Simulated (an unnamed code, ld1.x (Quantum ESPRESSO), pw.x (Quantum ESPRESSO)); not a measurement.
**potassium (K) (bcc): variants of one ultrasoft potential in the solid**

K (Z = 19), ultrasoft, made with ld1.x (Quantum ESPRESSO) 7.5 (PBE, scalar-relativistic). Core [Ne], reference 3s2 3p6 4s1 4p0. Waves: 3s (bound): rcut 2.40, rcutus 2.60 bohr; 4s (bound): rcut 2.40, rcutus 2.60 bohr; 3p (bound): rcut 2.00, rcutus 2.40 bohr; 4p (bound, empty): rcut 2.00, rcutus 2.40 bohr; 3d channel at 0.4 Ry: rcut 2.50, rcutus 2.80 bohr; 3d channel at 0.95 Ry: rcut 2.50, rcutus 2.80 bohr. Local part: all-electron potential smoothed inside 2.00 bohr (lloc = -2). Core correction: none. Augmentation charge: PSQ, radius 1.85 bohr.

Crystal test: bcc K in pw.x 7.5, no spin, 9³ k-points, Fermi–Dirac smearing 0.01 Ry, cutoffs set for each file from its atomic test. The reference is all-electron LAPW (unnamed code) with the same functional, mesh and smearing; V0 and B0 come from Birch–Murnaghan fits to the pressures at five volumes. Errors are pseudo minus all-electron; Δ is the rms difference of the E(V) curves that follow from these fits, minima aligned, over ±6 % about the mean V0. Mesh and smearing are coarse, so the numbers serve the comparison and aren't converged zero-temperature values; the lattice is a test structure that the element need not adopt.

All-electron: a0 = 5.292 Å (V0 = 74.09 Å³/atom), B0 = 3.5 GPa.

Base: Atomic configuration tests: test run stopped at test 5 of 5 (negative rho), 1 before it not solved.

| change | cutoffs (Ry) | pw.x | a0 (Å) | a0 error (%) | B0 error (%) | Δ (meV/atom) | mean pressure error (GPa) |
| --- | --- | --- | --- | --- | --- | --- | --- |
| base | 40/320 | converged | 5.293 | +0.03 | +0.1 | 0.0 | +0.00 |
| reference 3s2 3p6 3d0 4s0 4p1; wave 3d channel at 0.4 Ry: rcut 2.50, rcutus 2.80 bohr becomes 3d (bound): rcut 2.50, rcutus 2.80 bohr | 40/320 | converged | 5.290 | -0.04 | +0.3 | 0.1 | -0.00 |
| local potential all-electron potential smoothed inside 2.40 bohr (lloc = -1) | 40/320 | failed (cdiaghg: S matrix not positive definite) | – | – | – | – | – |
| waves 3p (bound): rcut 2.00, rcutus 3.06 bohr; 4p (bound): rcut 2.00, rcutus 3.06 bohr | 40/320 | converged | 5.298 | +0.12 | +0.4 | 0.2 | +0.01 |
| wave 3d channel at 0.4 Ry: rcut 2.50, rcutus 2.80 bohr becomes 3d channel at 0.78 Ry: rcut 2.50, rcutus 2.80 bohr | 40/320 | converged | 5.308 | +0.31 | +1.4 | 0.5 | +0.03 |

Q: Give the row for: local potential all-electron potential smoothed inside 2.62 bohr (lloc = -2).

A: pw.x: converged; mean pressure error (GPa): +0.00; a0 (Å): 5.293; a0 error (%): +0.02; B0 error (%): +0.4; Δ (meV/atom): 0.0.

Timing: 6 of the runs behind this needed 0.95 to 1.7 s of wall time each (median 1 s), on one thread of Arm Neoverse V2. The hosts were shared with other jobs, which can slow a run.
